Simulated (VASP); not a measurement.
# BP: hybrid whose share of exact exchange follows its own dielectric constant

BP, F-43m (no. 216), 2 atoms in the cell. Dielectric-dependent range-separated hybrid (full exchange at short range), share of exact exchange made self-consistent with the dielectric constant; PAW potentials P, B (PBE set).

Valence electrons counted for the screening: 8; Cycles of the dielectric constant: 3.

## Input

INCAR.step1:
```
ALGO = Normal
EDIFF = 1E-8
ENCUT = 450
GGA = PE
GGA_COMPAT = False
ISIF = 2
ISMEAR = 0
KPAR = 4
LASPH = True
LCALCEPS = True
LCHARG = False
LREAL = False
LWAVE = True
NELM = 150
PREC = Accurate
SIGMA = 0.02
```

INCAR.step2, as INCAR.step1 but for:
```
- EDIFF = 1E-8
+ AEXX = 0.118
+ BEXX = 1.0
+ EDIFF = 1E-7
+ HFRCUT = -1
+ HFSCREEN = 1.296
+ ISTART = 1
+ LHFCALC = True
+ LMODELHF = True
+ NKRED = 2
+ PRECFOCK = Fast
```

INCAR.step3, as INCAR.step2 but for:
```
- AEXX = 0.118
- HFSCREEN = 1.296
+ AEXX = 0.1194
+ HFSCREEN = 1.297
```

INCAR.step5, as INCAR.step3 but for:
```
- EDIFF = 1E-7
- LCALCEPS = True
- LWAVE = True
- NKRED = 2
+ EDIFF = 1E-6
+ LWAVE = False
```

KPOINTS:
```
k-points
0
Gamma
  4 4 4
```

KPOINTS_OPT:
```
path GXWKGLUWLK,UX
5
line-mode
reciprocal
 0.0000000000  0.0000000000  0.0000000000  G
 0.5000000000  0.0000000000  0.5000000000  X

 0.5000000000  0.0000000000  0.5000000000  X
 0.5000000000  0.2500000000  0.7500000000  W

 0.5000000000  0.2500000000  0.7500000000  W
 0.3750000000  0.3750000000  0.7500000000  K

 0.3750000000  0.3750000000  0.7500000000  K
 0.0000000000  0.0000000000  0.0000000000  G

 0.0000000000  0.0000000000  0.0000000000  G
 0.5000000000  0.5000000000  0.5000000000  L

 0.5000000000  0.5000000000  0.5000000000  L
 0.6250000000  0.2500000000  0.6250000000  U

 0.6250000000  0.2500000000  0.6250000000  U
 0.5000000000  0.2500000000  0.7500000000  W

 0.5000000000  0.2500000000  0.7500000000  W
 0.5000000000  0.5000000000  0.5000000000  L

 0.5000000000  0.5000000000  0.5000000000  L
 0.3750000000  0.3750000000  0.7500000000  K

 0.6250000000  0.2500000000  0.6250000000  U
 0.5000000000  0.0000000000  0.5000000000  X
```

POSCAR:
```
BP
1.0
    0.0000000000      2.2690000000      2.2690000000
    2.2690000000      0.0000000000      2.2690000000
    2.2690000000      2.2690000000      0.0000000000
P B
1 1
Direct
    0.7500000000      0.7500000000      0.7500000000
    0.0000000000      0.0000000000      0.0000000000
```

Commands (each step's output is kept before the next begins):
```
cat potpaw_PBE.64/P/POTCAR potpaw_PBE.64/B/POTCAR > POTCAR
cp INCAR.step1 INCAR
mpirun -np 4 vasp_std > vasp.out
cp INCAR.step2 INCAR
mpirun -np 4 vasp_std > vasp.out
cp INCAR.step3 INCAR
mpirun -np 4 vasp_std > vasp.out
mpirun -np 4 vasp_std > vasp.out
cp INCAR.step5 INCAR
mpirun -np 4 vasp_std > vasp.out
```

## Result

- Gap, path and mesh (eV): 2.13
- Direct gap, path and mesh (eV): 4.54
- Share of exact exchange (from 1/ε∞): 0.119
- Screening parameter (1/Å): 1.30

Cycles:

| Step | Dielectric constant | Exact exchange at long range | Gap on the mesh (eV) |
|---|---|---|---|
| 0 | 8.47 | - | 1.31 |
| 1 | 8.38 | 0.118 | 2.72 |
| 2 | 8.38 | 0.119 | 2.73 |
| 3 | 8.38 | 0.119 | 2.73 |

Limits: Unscreened exchange converges slowly with the k mesh, and this mesh is modest; the dielectric constant comes from finite fields on this mesh and isn't converged with it; the cycles sample the exchange on half the mesh in each direction and the last run on all of it, so only the last gap is the result.

VASP 6.6.1 took 156 s on 4 cores (Intel Xeon Platinum 8375C @ 2.90GHz (Ice Lake)), a shared host.
